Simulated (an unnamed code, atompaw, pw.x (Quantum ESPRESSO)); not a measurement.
**From atom to crystal: PAW (atompaw) potential for Ir (Z = 77)**

* Element: iridium
* Generator: atompaw 4.2.0.5
* Type: PAW
* Functional: PBEsol
* Relativity: scalar-relativistic
* Frozen core: [Xe] 4f14
* Valence charge: 9
* Reference configuration: 5d7 6s2 6p0
* Partial waves: 6s (bound): rc 3.00 bohr; 6s channel at 0.55 Ry: rc 3.00 bohr; 6p (bound, empty): rc 3.00 bohr; 6p channel at 4 Ry: rc 3.00 bohr; 5d (bound): rc 3.00 bohr; 5d channel at 2.15 Ry: rc 3.00 bohr
* Local potential: troulliermartins scheme with l = 3 at 0 Ry, radius 2.25 bohr
* Core correction: smooth core density matched at 2.60 bohr
* Augmentation charge: sinc compensation charge, radius 2.25 bohr; PAW radius 3.00 bohr; waves and projectors: custom rrkj vanderbiltortho

Atomic tests: cutoffs needed: 12 Ry and 18 Ry (the cutoffs (Ry, on a coarse ladder) from which the occupation-weighted sum of valence levels, in a spherical-Bessel basis at the reference potential, stays within 10 and 1 mRy of its value at 400 Ry); ghost test: ghost state, extra bound levels that the all-electron valence spectrum of the same l lacks: s at -32.3 eV; a true bound ghost makes a file unfit for plane-wave use (spherical-Bessel basis up to 400 Ry, 20 bohr box); lowest eigenvalue of the overlap operator: 0.21 (s channel).

Crystal test: sc Ir in pw.x 7.5, no spin, 13³ k-points, Fermi–Dirac smearing 0.01 Ry, cutoffs 40/400 Ry. The reference is all-electron LAPW (unnamed code) with the same functional, mesh and smearing; V0 and B0 come from Birch–Murnaghan fits to the pressures at five volumes. Errors are pseudo minus all-electron; Δ is the rms difference of the E(V) curves that follow from these fits, minima aligned, over ±6 % about the mean V0. Mesh and smearing are coarse, so the numbers serve the comparison and aren't converged zero-temperature values; the lattice is a test structure that the element need not adopt.

```
V (Å³/atom)  P all-electron (GPa)  P pseudo (GPa)
     15.474                 19.42           -9.73
     15.881                 10.47          -20.59
     16.288                  2.75          -31.22
     16.695                 -3.91          -40.28
     17.102                 -9.65          -48.08
```

All-electron: a0 = 2.543 Å (V0 = 16.45 Å³/atom), B0 = 272.9 GPa.

Pseudopotential: mean pressure error (GPa): -33.80. The pressure does not cross zero within the volumes sampled, so no fit is given. The largest radius (3.00 bohr) exceeds half the bond length (2.40 bohr), so the spheres overlap, which is one possible source of error among others. This is a poor potential for the solid. Note: ghost state, extra bound levels that the all-electron valence spectrum of the same l lacks: s at -32.3 eV. A true bound ghost makes a file unfit for plane-wave use.

At the middle volume, how do free energy and pressure move when the wave cutoff is lowered (ecutrho held at 400 Ry)?

```
cutoff (Ry)  shift of F (meV/atom)  shift of P (GPa)
         18                +1792.4            -76.05
         24                 +212.9             -0.50
         32                 +141.7             +4.14
```

Input at the middle volume:

```
&control
  calculation='scf', prefix='x', pseudo_dir='./', outdir='./tmp', tstress=.true., disk_io='low'
/
&system
  ibrav=0, nat=1, ntyp=1, ecutwfc=40, ecutrho=400, nbnd=12,
  occupations='smearing', smearing='fd', degauss=0.01
/
&electrons
  conv_thr=1e-09, mixing_beta=0.4, electron_maxstep=70
/
ATOMIC_SPECIES
Ir 1.0 Ir.UPF
CELL_PARAMETERS angstrom
  2.53487133 0.00000000 0.00000000
  0.00000000 2.53487133 0.00000000
  0.00000000 0.00000000 2.53487133
ATOMIC_POSITIONS crystal
Ir 0.0000 0.0000 0.0000
K_POINTS automatic
13 13 13 0 0 0
```

```bash
pw.x < Ir.scf.in > Ir.scf.out
```

Lines of the output:

```
Message from routine setup:
     using ibrav=0 with symmetry is DISCOURAGED, use correct ibrav instead
     lattice parameter (alat)  =       4.7902  a.u.
     unit-cell volume          =     109.9169 (a.u.)^3
     number of electrons       =         9.00
     number of Kohn-Sham states=           12
     kinetic-energy cutoff     =      40.0000  Ry
     charge density cutoff     =     400.0000  Ry
     scf convergence threshold =      1.0E-09
     Exchange-correlation= SLA PW PSX PSC
     number of k points=    84  Fermi-Dirac smearing, width (Ry)=  0.0100
     iteration #  1     ecut=    40.00 Ry     beta= 0.40
     total energy              =    -711.11184954 Ry
     estimated scf accuracy    <       8.97736819 Ry
     iteration #  2     ecut=    40.00 Ry     beta= 0.40
     total energy              =    -712.12408207 Ry
     estimated scf accuracy    <       5.72229865 Ry
     iteration #  3     ecut=    40.00 Ry     beta= 0.40
     negative rho (up, down):  9.881E+00 0.000E+00
     total energy              =    -725.79392692 Ry
     estimated scf accuracy    <       2.57325347 Ry
     iteration #  4     ecut=    40.00 Ry     beta= 0.40
     total energy              =    -707.86548587 Ry
     estimated scf accuracy    <      89.90303800 Ry
     iteration #  5     ecut=    40.00 Ry     beta= 0.40
     total energy              =    -712.02006033 Ry
     estimated scf accuracy    <       5.82334773 Ry
     iteration #  6     ecut=    40.00 Ry     beta= 0.40
     total energy              =    -712.68912934 Ry
     estimated scf accuracy    <       2.39215870 Ry
     iteration #  7     ecut=    40.00 Ry     beta= 0.40
     total energy              =    -712.91614981 Ry
     estimated scf accuracy    <       4.50776171 Ry
     iteration #  8     ecut=    40.00 Ry     beta= 0.40
     total energy              =    -713.12126976 Ry
     estimated scf accuracy    <       0.07809702 Ry
     [... 33 iterations left out ...]
     iteration # 42     ecut=    40.00 Ry     beta= 0.40
     negative rho (up, down):  2.910E-03 0.000E+00
     total energy              =    -713.13802184 Ry
     estimated scf accuracy    <       0.00069837 Ry
     iteration # 43     ecut=    40.00 Ry     beta= 0.40
     negative rho (up, down):  2.926E-03 0.000E+00
     total energy              =    -713.13805038 Ry
     estimated scf accuracy    <       0.00000014 Ry
     iteration # 44     ecut=    40.00 Ry     beta= 0.40
     negative rho (up, down):  2.901E-03 0.000E+00
     total energy              =    -713.13804963 Ry
     estimated scf accuracy    <       0.00001113 Ry
     iteration # 45     ecut=    40.00 Ry     beta= 0.40
     negative rho (up, down):  2.904E-03 0.000E+00
     total energy              =    -713.13805069 Ry
     estimated scf accuracy    <       0.00000425 Ry
     iteration # 46     ecut=    40.00 Ry     beta= 0.40
     negative rho (up, down):  2.907E-03 0.000E+00
     total energy              =    -713.13805053 Ry
     estimated scf accuracy    <       0.00000222 Ry
     iteration # 47     ecut=    40.00 Ry     beta= 0.40
     negative rho (up, down):  2.908E-03 0.000E+00
     total energy              =    -713.13805061 Ry
     estimated scf accuracy    <          3.9E-09 Ry
     iteration # 48     ecut=    40.00 Ry     beta= 0.40
     negative rho (up, down):  2.909E-03 0.000E+00
     total energy              =    -713.13805061 Ry
     estimated scf accuracy    <       0.00000003 Ry
     iteration # 49     ecut=    40.00 Ry     beta= 0.40
     negative rho (up, down):  2.909E-03 0.000E+00
     the Fermi energy is    18.2895 ev
!    total energy              =    -713.13805061 Ry
     estimated scf accuracy    <          4.5E-10 Ry
     smearing contrib. (-TS)   =      -0.00466811 Ry
     The total energy is F=E-TS. E is the sum of the following terms:
     one-electron contribution =      10.33557174 Ry
     hartree contribution      =       6.33111219 Ry
     xc contribution           =      -9.46102237 Ry
     ewald contribution        =     -47.97722277 Ry
     one-center paw contrib.   =    -672.36182129 Ry
     convergence has been achieved in  49 iterations
     negative rho (up, down):  2.909E-03 0.000E+00
          total   stress  (Ry/bohr**3)                   (kbar)     P=     -312.24
```

The run at the middle volume (84 k-points, 49 iterations) took about 51 s on one core of a shared host (AMD EPYC 7R43 64-Core Processor, 256 threads, 1004 GiB, load 134).
